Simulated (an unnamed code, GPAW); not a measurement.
# Ballistic transport through 1,4-diethynylbenzene between two Pt chains, from relaxation to T(E), part 3 of 4

How well does 1,4-diethynylbenzene between two Pt chains conduct once its atoms have relaxed, and how much do cheaper levels lose?

GPAW 26.7.0 and the unnamed code; unnamed-code plane waves; relaxation of the junction with the lead ends held; PAW set soft_1 (the session's first sound run).

So far. Step 2 (Relaxing the atoms): The relaxation lowered the energy of the cell by 1.39 eV.

## Step 3: Plane waves, PBE (continued)

Level of this step: unnamed-code plane waves; Landauer transmission by layers, zero bias; PAW set soft_1 (unnamed code).

ELF in the ca plane at fractional y = 0.494, with atoms of Pt and C and H within 0.2 Å of it. It is the smooth field of the valence electrons, not physical close to the nuclei.

Ten even steps from '0' (0.00 × 1e-1) to '9' (9.98 × 1e-1), each cell a mean:
```
00000000000000000000000000000000000000000000
00000000000000000000000000000000000000000000
00000000000000000000000000000000000000000000
00000000000000000000000000000003441000024420
00000000000000000000000000000027986100278861
00000000000001100000000000000049999400599982
00000000000112210000000000000039999611799981
11111111101123221001100001110016999644799950
22222232211234321122211123443102674477367510
43222344322355542233322456776422573387246412
54333455433456542334433676886665688555688566
55433555533455543345543751682387136301462288
55433555533344443256653663784486367422575477
54322454322333342145553477787644686576478545
32222333211222221134432245565201461287136301
22111222110011111133321111231004897566589720
11000111100000000122221000000028999623899960
00000000000000000011110000000049999501799982
00000000000000000000000000000038998200499972
00000000000000000000000000000015773000157741
00000000000000000000000000000001210000012210
00000000000000000000000000000000000000000000
00000000000000000000000000000000000000000000
00000000000000000000000000000000000000000000
```
Columns run along c (16.0 Å, from fractional 0.23 to 0.56 of the cell), rows up along a (10.8 Å). Atoms in or near the plane, at fractional coordinates: Pt at (0.27, 0.50), Pt at (0.32, 0.55), Pt at (0.37, 0.47), C at (0.41, 0.50), C at (0.44, 0.50), C at (0.47, 0.50), H at (0.47, 0.70), H at (0.47, 0.30), C at (0.49, 0.61), C at (0.49, 0.39), C at (0.51, 0.61), C at (0.51, 0.39), H at (0.53, 0.70), H at (0.53, 0.30) and more.

The largest of the program's own error estimates on the conductance is 9.2 %. T at the Fermi level is 0.699 of 4 open channels a spin, without spin-orbit coupling, which is large for these atoms.

## Step 4: GPAW, dzp

The script solves lead and junction separately, takes H and S in the orbital basis, and joins semi-infinite leads through their self-energies; the dzp basis is the working standard.

This step: GPAW LCAO, PAW setups; Landauer transmission from Green's functions with principal layers (ASE), zero bias (GPAW 26.7.0).

run.py reads:

```python
import json
import numpy as np
from ase import Atoms
from ase.transport.calculators import TransportCalculator
from gpaw import GPAW, FermiDirac
from gpaw.lcao.tools import get_lcao_hamiltonian
from scipy.linalg import eigh

# The junction with lead layers at both ends, along the third cell vector
device = Atoms(
    ['Pt', 'Pt', 'Pt', 'Pt', 'Pt', 'Pt', 'Pt', 'Pt', 'C', 'C', 'C', 'H', 'H', 'C', 'C', 'C', 'C', 'H', 'H', 'C', 'C', 'C', 'Pt', 'Pt', 'Pt', 'Pt', 'Pt', 'Pt', 'Pt', 'Pt'],
    positions=[
        [5.40510, 4.50000, 1.20000],
        [5.40510, 4.50000, 3.60000],
        [5.40510, 4.50000, 6.00000],
        [5.40510, 4.50000, 8.40000],
        [5.40510, 4.50000, 10.80000],
        [5.40510, 4.50000, 13.20000],
        [5.91683, 4.49340, 15.64964],
        [5.07509, 4.49289, 18.02124],
        [5.37727, 4.49417, 19.91888],
        [5.41539, 4.49452, 21.18842],
        [5.41259, 4.49488, 22.61394],
        [7.57340, 4.53981, 22.88185],
        [3.24988, 4.44952, 22.86576],
        [6.61531, 4.52039, 23.40100],
        [4.20390, 4.46962, 23.39245],
        [6.60972, 4.52049, 24.79013],
        [4.19824, 4.47090, 24.78153],
        [7.56369, 4.54028, 25.31694],
        [3.24007, 4.45230, 25.30060],
        [5.40107, 4.49608, 25.56856],
        [5.39787, 4.49684, 26.99404],
        [5.43517, 4.49806, 28.26358],
        [5.73565, 4.50438, 30.16143],
        [4.89205, 4.49143, 32.53169],
        [5.40510, 4.50000, 34.98063],
        [5.40510, 4.50000, 37.38063],
        [5.40510, 4.50000, 39.78063],
        [5.40510, 4.50000, 42.18063],
        [5.40510, 4.50000, 44.58063],
        [5.40510, 4.50000, 46.98063]],
    cell=[[10.81021, 0.0, 0.0], [0.0, 9.0, 0.0], [0.0, 0.0, 48.18063]],
    pbc=True)

# One principal layer of the lead: the first 5 atoms of the device
lead = Atoms(
    ['Pt', 'Pt', 'Pt', 'Pt', 'Pt'],
    positions=[
        [5.40510, 4.50000, 1.20000],
        [5.40510, 4.50000, 3.60000],
        [5.40510, 4.50000, 6.00000],
        [5.40510, 4.50000, 8.40000],
        [5.40510, 4.50000, 10.80000]],
    cell=[[10.81021, 0.0, 0.0], [0.0, 9.0, 0.0], [0.0, 0.0, 12.0]],
    pbc=True)

settings = dict(mode='lcao', basis='dzp', xc='PBE', h=0.2,
                occupations=FermiDirac(0.1), maxiter=250,
                mixer=dict(beta=0.1, nmaxold=8, weight=100.0),
                convergence=dict(density=0.0001))
energies = np.arange(-2, 2 + 1e-9, 0.025)
eta = 0.0001
n1, n2 = 1, 1
# k and -k transmit alike, so half of the mesh across the current serves
mesh = [(i, j) for i in range(n1) for j in range(n2) if (i, j) <= (-i % n1, -j % n2)]
weights = np.array([1 if (i, j) == (-i % n1, -j % n2) else 2 for i, j in mesh]) / (n1 * n2)

# [... helper functions left out ...]
fermi_lead = ground_state(lead, (1, 1, 10), 'lead.txt')
fermi_device = ground_state(device, (1, 1, 2), 'device.txt')
# [... loop over the mesh left out, but for ...]
        # Shift the lead onto the potential of the device's first layer
        shift = ((H[:, 0, 0] - H0[:, 0, 0]) / S0[0, 0]).real.mean()
# [...]
kT = 8.617333e-5 * 300
bias = [0.1, 0.2, 0.5, 1.0, 1.5, 2.0]
# [... integrals and printing left out ...]
```

Command:

```
$ OMP_NUM_THREADS=1 OPENBLAS_NUM_THREADS=1 python run.py
```

Numbers of over 12 decimals in the logs are rounded to 6 here.

Output:

```text
basis functions: device 582, principal layer 135
Fermi level: lead -4.7614 eV, device -4.6887 eV; lead shifted by 0.0026 eV
largest coupling past the next layer 8.09e-06 eV, largest misfit of the first layer 0.195 eV
  E-E_F (eV)   T (one spin)  [channel counts left out]
    -2.000    6.4755e-01
    -1.975    6.6661e-01
    -1.950    6.8716e-01
    -1.925    7.0865e-01
    -1.900    7.3052e-01
    -1.875    7.5220e-01
    -1.850    7.7317e-01
    -1.825    7.9294e-01
    -1.800    8.1114e-01
    -1.775    8.2745e-01
    -1.750    8.4168e-01
    -1.725    8.5543e-01
    -1.700    8.6409e-01
    -1.675    8.7203e-01
    -1.650    8.7811e-01
    -1.625    8.8245e-01
[...]
1.825    6.3717e-07
     1.850    5.9235e-07
     1.875    5.4931e-07
     1.900    5.0801e-07
     1.925    4.6838e-07
     1.950    4.3039e-07
     1.975    3.9400e-07
     2.000    3.5921e-07
conductance at 300 K: 0.67385 G0 a cell; thermopower -25.79 uV/K
current from the zero-bias T(E) at 0.1 V: 5.2526 uA
current from the zero-bias T(E) at 0.2 V: 10.636 uA
current from the zero-bias T(E) at 0.5 V: 26.007 uA
current from the zero-bias T(E) at 1.0 V: 47.145 uA
current from the zero-bias T(E) at 1.5 V: 62.814 uA
current from the zero-bias T(E) at 2.0 V: 81.539 uA
```

This step gave:

- conductance: 0.6739 G₀
- thermopower: -25.79 μV/K
- largest coupling past the next principal layer: 8.09e-6 eV
- largest misfit of the first principal layer: 0.1947 eV
- shift that aligns the lead: 0.002588 eV
- basis functions of the junction: 582
- basis functions of a principal layer: 135
- transmission at the Fermi level (one spin): 0.6595

One spin. The transmission, zone mean by energy, zero at the Fermi level:

```
energy (eV)  transmission, zone mean
     -2.000                    0.648
     -1.800                    0.811
     -1.600                    0.885
     -1.400                    0.881
     -1.200                    0.908
     -1.000                    0.990
     -0.950                    0.993
     -0.800                    0.964
     -0.600                    0.737
     -0.550                    0.998
     -0.400                    0.968
     -0.350                    0.997
     -0.200                    0.484
      0.000                    0.660
      0.125                    0.997
      0.200                    0.757
      0.400                   0.0955
      0.600                   0.0112
      0.800                   7.5e-6
      1.000                   4.4e-6
      1.200                   2.8e-6
      1.400                   1.8e-6
      1.600                   1.1e-6
      1.800                   6.8e-7
      2.000                   3.6e-7
```

Not self-consistent under bias; the bias window is split evenly. Table of current through one cell, from the zero-bias transmission by bias:

```
bias (V)  current through one cell, from the zero-bias transmission (μA)
   0.100                                                            5.25
   0.200                                                            10.6
   0.500                                                            26.0
   1.000                                                            47.1
   1.500                                                            62.8
   2.000                                                            81.5
```

The transmission of the three most open eigenchannels by energy, zero at the Fermi level:

```
energy (eV)  channel 1  channel 2  channel 3
     -2.000      0.647     3.1e-4     1.4e-5
     -1.900      0.730     7.1e-5     8.0e-6
     -1.800      0.811     3.1e-5     2.2e-6
     -1.700      0.864     3.8e-5     2.4e-5
     -1.600      0.885     9.6e-5     2.0e-5
     -1.500      0.886     2.3e-4     1.6e-5
     -1.400      0.880     3.9e-4     1.4e-5
     -1.300      0.882     5.9e-4     1.3e-5
     -1.200      0.907     8.9e-4     1.2e-5
     -1.100      0.965    0.00120     1.4e-5
     -1.000      0.988    0.00156     1.4e-5
     -0.900      0.990    0.00197     1.2e-5
     -0.800      0.961    0.00228     8.9e-6
     -0.700      0.733    0.00332     4.1e-6
     -0.600      0.730    0.00698     4.6e-6
     -0.500      0.842     0.0123     7.5e-6
     -0.400      0.959    0.00876     4.0e-6
     -0.300      0.984    0.00518     4.2e-6
     -0.200      0.479    0.00450     2.5e-5
     -0.100      0.475    0.00246     1.5e-5
      0.000      0.658    0.00137     5.6e-6
      0.100      0.964     8.3e-4     2.1e-6
      0.200      0.756     5.1e-4     7.7e-7
      0.300      0.279     3.3e-4     1.7e-7
      0.400     0.0954     1.5e-4     6.9e-8
      0.500     0.0341     7.2e-5     2.9e-8
      0.600     0.0112     3.5e-5     9.6e-9
      0.700    0.00167     1.6e-5     1.4e-9
      0.800     7.5e-6    5.6e-12          0
```

At the Fermi level T is 0.660 against 0.699 in plane waves. Couplings past the next layer reach 8.1e-6 eV, small enough to drop; the matrix elements of the cell's first layer differ from the bulk lead's by up to 0.19 eV. That layer keeps its own values in the calculation, and only beyond it is the lead taken as perfect. The Fermi levels of lead and junction count from different zeros of potential, one for each periodic cell; with both set to zero, the small remaining shift is what aligns them. Without spin-orbit coupling, which is large for these atoms, channel counts and T are those of the scalar-relativistic bands. By hand: G = 0.6739 × 77.48 μS = 52.2 μS, a resistance of 19.2 kΩ; at 0.1 V a linear junction would pass 5.22 μA, and the integral over the bias window gives 5.25 μA. Mott's formula, S = -(π²/3)(k_B²T/e) d ln T/dE, has the prefactor 7.33 μV/K·eV at 300 K; T = 0.5976 at -0.025 eV and 0.7325 at 0.025 eV give a slope of 4.07 per eV and S = -29.8 μV/K, beside -25.8 μV/K from the thermal integral, which interpolates the same grid.

## Step 5: Single-zeta polarised basis

The second zeta is dropped, the polarisation orbitals stay.

run.py: that of step 4 with these lines changed.

```diff
@@ -57,3 +57,3 @@
 
-settings = dict(mode='lcao', basis='dzp', xc='PBE', h=0.2,
+settings = dict(mode='lcao', basis='szp(dzp)', xc='PBE', h=0.2,
                 occupations=FermiDirac(0.1), maxiter=250,
```

Output:

```text
basis functions: device 346, principal layer 75
Fermi level: lead -4.8886 eV, device -5.1064 eV; lead shifted by 0.0040 eV
largest coupling past the next layer 8.13e-06 eV, largest misfit of the first layer 0.228 eV
  E-E_F (eV)   T (one spin)  [channel counts left out]
    -2.000    5.1532e-01
    -1.975    5.3506e-01
    -1.950    5.5684e-01
[...]
1.975    5.1943e-07
     2.000    4.8056e-07
conductance at 300 K: 0.86267 G0 a cell; thermopower -15.06 uV/K
current from the zero-bias T(E) at 0.1 V: 6.5682 uA
current from the zero-bias T(E) at 0.2 V: 12.47 uA
current from the zero-bias T(E) at 0.5 V: 24.365 uA
current from the zero-bias T(E) at 1.0 V: 43.25 uA
current from the zero-bias T(E) at 1.5 V: 60.333 uA
current from the zero-bias T(E) at 2.0 V: 79.372 uA
```

Numbers from this step:

- conductance: 0.8627 G₀
- thermopower: -15.06 μV/K
- largest coupling past the next principal layer: 8.13e-6 eV
- largest misfit of the first principal layer: 0.2283 eV
- shift that aligns the lead: 0.003964 eV
- basis functions of the junction: 346
- basis functions of a principal layer: 75
- transmission at the Fermi level (one spin): 0.9041

One spin. Table of transmission, zone mean by energy, zero at the Fermi level:

```
energy (eV)  transmission, zone mean
     -2.000                    0.515
     -1.900                    0.605
     -1.800                    0.703
     -1.700                    0.779
     -1.600                    0.820
     -1.500                    0.835
     -1.400                    0.844
     -1.300                    0.860
     -1.200                    0.909
     -1.100                    0.970
     -1.000                    0.993
     -0.925                    0.997
     -0.900                    0.997
     -0.800                    0.987
     -0.700                    0.823
     -0.600                    0.924
     -0.575                     1.00
     -0.500                    0.847
     -0.400                    0.999
     -0.300                    0.994
     -0.200                    0.466
     -0.100                    0.579
      0.000                    0.904
      0.050                    0.997
      0.100                    0.844
      0.200                    0.325
      0.300                    0.109
      0.400                   0.0394
      0.500                   0.0140
      0.600                  0.00381
      0.700                   9.0e-6
      0.800                   6.9e-6
      0.900                   5.5e-6
      1.000                   4.4e-6
      1.100                   3.6e-6
      1.200                   2.9e-6
      1.300                   2.4e-6
      1.400                   2.0e-6
      1.500                   1.6e-6
      1.600                   1.3e-6
      1.700                   1.1e-6
      1.800                   8.3e-7
      1.900                   6.4e-7
      2.000                   4.8e-7
```

The conductance, 0.863 G₀, lies 28 % above that of the dzp run.

## Step 6: GPAW, sz: basis = "sz(dzp)"

One function for each valence shell of the setup, as for a first survey of a large system.

run.py: that of step 5 with these lines changed.

```diff
@@ -57,3 +57,3 @@
 
-settings = dict(mode='lcao', basis='szp(dzp)', xc='PBE', h=0.2,
+settings = dict(mode='lcao', basis='sz(dzp)', xc='PBE', h=0.2,
                 occupations=FermiDirac(0.1), maxiter=250,
```

Output:

```text
basis functions: device 236, principal layer 60
Fermi level: lead -4.9069 eV, device -5.2049 eV; lead shifted by 0.0029 eV
largest coupling past the next layer 8.11e-06 eV, largest misfit of the first layer 0.082 eV
  E-E_F (eV)   T (one spin)  [channel counts left out]
    -2.000    6.5947e-01
    -1.975    6.8220e-01
    -1.950    7.0550e-01
[...]
1.975    5.9388e-08
     2.000    4.9513e-08
conductance at 300 K: 0.90486 G0 a cell; thermopower -1.499 uV/K
current from the zero-bias T(E) at 0.1 V: 6.8132 uA
current from the zero-bias T(E) at 0.2 V: 12.621 uA
current from the zero-bias T(E) at 0.5 V: 23.778 uA
current from the zero-bias T(E) at 1.0 V: 42.689 uA
current from the zero-bias T(E) at 1.5 V: 58.61 uA
current from the zero-bias T(E) at 2.0 V: 77.12 uA
```

This step gave:

```
conductance                                    : 0.9049 G₀
largest coupling past the next principal layer : 8.11e-6 eV
largest misfit of the first principal layer    : 0.08201 eV
shift that aligns the lead                     : 0.002903 eV
basis functions of the junction                : 236
basis functions of a principal layer           : 60
transmission at the Fermi level (one spin)     : 0.9890
```

The conductance, 0.905 G₀, lies 34 % above that of the dzp run.

## Step 7: RPBE in the dzp basis: xc = "RPBE"

Back in the dzp basis, the functional changes from PBE to RPBE, to set the spread between functionals beside that between bases.

run.py: that of step 6 with these lines changed.

```diff
@@ -57,3 +57,3 @@
 
-settings = dict(mode='lcao', basis='sz(dzp)', xc='PBE', h=0.2,
+settings = dict(mode='lcao', basis='dzp', xc='RPBE', h=0.2,
                 occupations=FermiDirac(0.1), maxiter=250,
```

Output:

```text
basis functions: device 582, principal layer 135
Fermi level: lead -4.6564 eV, device -4.5871 eV; lead shifted by 0.0020 eV
largest coupling past the next layer 8.00e-06 eV, largest misfit of the first layer 0.193 eV
  E-E_F (eV)   T (one spin)  [channel counts left out]
    -2.000    6.4041e-01
    -1.975    6.5969e-01
    -1.950    6.8055e-01
[...]
1.975    3.6615e-07
     2.000    3.3451e-07
conductance at 300 K: 0.68005 G0 a cell; thermopower -25.29 uV/K
current from the zero-bias T(E) at 0.1 V: 5.2992 uA
current from the zero-bias T(E) at 0.2 V: 10.721 uA
current from the zero-bias T(E) at 0.5 V: 25.991 uA
current from the zero-bias T(E) at 1.0 V: 47.01 uA
current from the zero-bias T(E) at 1.5 V: 62.745 uA
current from the zero-bias T(E) at 2.0 V: 81.426 uA
```

Numbers from this step:

```
conductance                                    : 0.6801 G₀
thermopower                                    : -25.29 μV/K
largest coupling past the next principal layer : 8.00e-6 eV
largest misfit of the first principal layer    : 0.1930 eV
shift that aligns the lead                     : 0.001995 eV
basis functions of the junction                : 582
basis functions of a principal layer           : 135
transmission at the Fermi level (one spin)     : 0.6662
```

One spin. The transmission, zone mean by energy, zero at the Fermi level:

```
energy (eV)  transmission, zone mean
     -2.000                    0.640
     -1.900                    0.725
     -1.800                    0.808
     -1.700                    0.863
     -1.600                    0.885
     -1.500                    0.886
     -1.400                    0.881
     -1.300                    0.882
     -1.200                    0.911
     -1.100                    0.967
     -1.000                    0.990
     -0.950                    0.993
     -0.900                    0.991
     -0.800                    0.962
     -0.700                    0.712
     -0.600                    0.785
     -0.550                     1.00
     -0.500                    0.838
     -0.400                    0.983
     -0.375                    0.998
     -0.300                    0.988
     -0.200                    0.481
     -0.100                    0.485
      0.000                    0.666
      0.100                    0.966
      0.125                    0.997
      0.200                    0.757
      0.300                    0.281
      0.400                   0.0956
      0.500                   0.0339
      0.600                   0.0109
      0.700                  0.00138
      0.800                   7.2e-6
      0.900                   5.4e-6
      1.000                   4.1e-6
      1.100                   3.3e-6
      1.200                   2.6e-6
      1.300                   2.1e-6
      1.400                   1.7e-6
      1.500                   1.3e-6
      1.600                   1.0e-6
      1.700                   8.2e-7
      1.800                   6.3e-7
      1.900                   4.7e-7
      2.000                   3.3e-7
```

The conductance, 0.680 G₀, lies 0.9 % above that of the dzp run.

(Part 3 of 4 ends here.)

[Logs are printed without paths, hosts, clocks, repeated set-up lines and the standing remarks that a program may print on its own settings, such as how far it seeks lower states.]

[Hosts, paths, dates, database ids (printed as entryN), source tags and the programs' standing remarks are cut or masked in the printed files.]
